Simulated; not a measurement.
Method: DFT PBE, scalar-relativistic, plane waves, PAW. Settings: cutoff 420 eV, Γ-centred meshes spaced at most about 0.3 Å⁻¹, and about 0.25 Å⁻¹ or finer for metals (2π included), Gaussian smearing. No spin polarisation.

All energies are static (0 K, no zero-point motion).

Question: Which of these relaxed structures of SrInH3 is the lowest in energy?
1.

```cif
data_structure
_symmetry_space_group_name_H-M 'P6/mmm'
_symmetry_Int_Tables_number 191
_cell_length_a 4.0807
_cell_length_b 4.0807
_cell_length_c 7.0217
_cell_angle_alpha 90.000
_cell_angle_beta 90.000
_cell_angle_gamma 120.000
_cell_volume 101.26
loop_
_atom_site_label
_atom_site_type_symbol
_atom_site_symmetry_multiplicity
_atom_site_Wyckoff_symbol
_atom_site_fract_x
_atom_site_fract_y
_atom_site_fract_z
_atom_site_occupancy
Sr1 Sr 1 a 0.00000 0.00000 0.00000 1
In1 In 1 b 0.00000 0.00000 0.50000 1
H1 H 3 g 0.50000 0.00000 0.50000 1
```

2.

```cif
data_structure
_symmetry_space_group_name_H-M 'P4mm'
_symmetry_Int_Tables_number 99
_cell_length_a 4.2114
_cell_length_b 4.2114
_cell_length_c 4.7401
_cell_angle_alpha 90.000
_cell_angle_beta 90.000
_cell_angle_gamma 90.000
_cell_volume 84.07
loop_
_atom_site_label
_atom_site_type_symbol
_atom_site_symmetry_multiplicity
_atom_site_Wyckoff_symbol
_atom_site_fract_x
_atom_site_fract_y
_atom_site_fract_z
_atom_site_occupancy
Sr1 Sr 1 b 0.50000 0.50000 0.64217 1
In1 In 1 a 0.00000 0.00000 0.00918 1
H1 H 1 a 0.00000 0.00000 0.40822 1
H2 H 2 c 0.50000 0.00000 0.94222 1
```

Answer: 2. The other, cell 1, lies 0.62 eV/atom higher. Forms: cell 2 P4mm; cell 1 P6/mmm. Counting H atoms around In and Sr (those within 1.25 times the shortest such distance or 1.15 times the sum of covalent radii; a plus sign parts nearer from farther groups; the shortest distance is added where it is long for a bond): cell 2 has Sr 4, In 1+4; cell 1 has Sr 12+12 from 4.1 Å, In 6. Both come from invented guesses.

With hydrogen, zero-point motion can shift such differences by 10 meV/atom or more. Cells relaxed within their symmetry can be saddle points. Some types were kept out of the candidates beforehand, so the set may lack a known form.
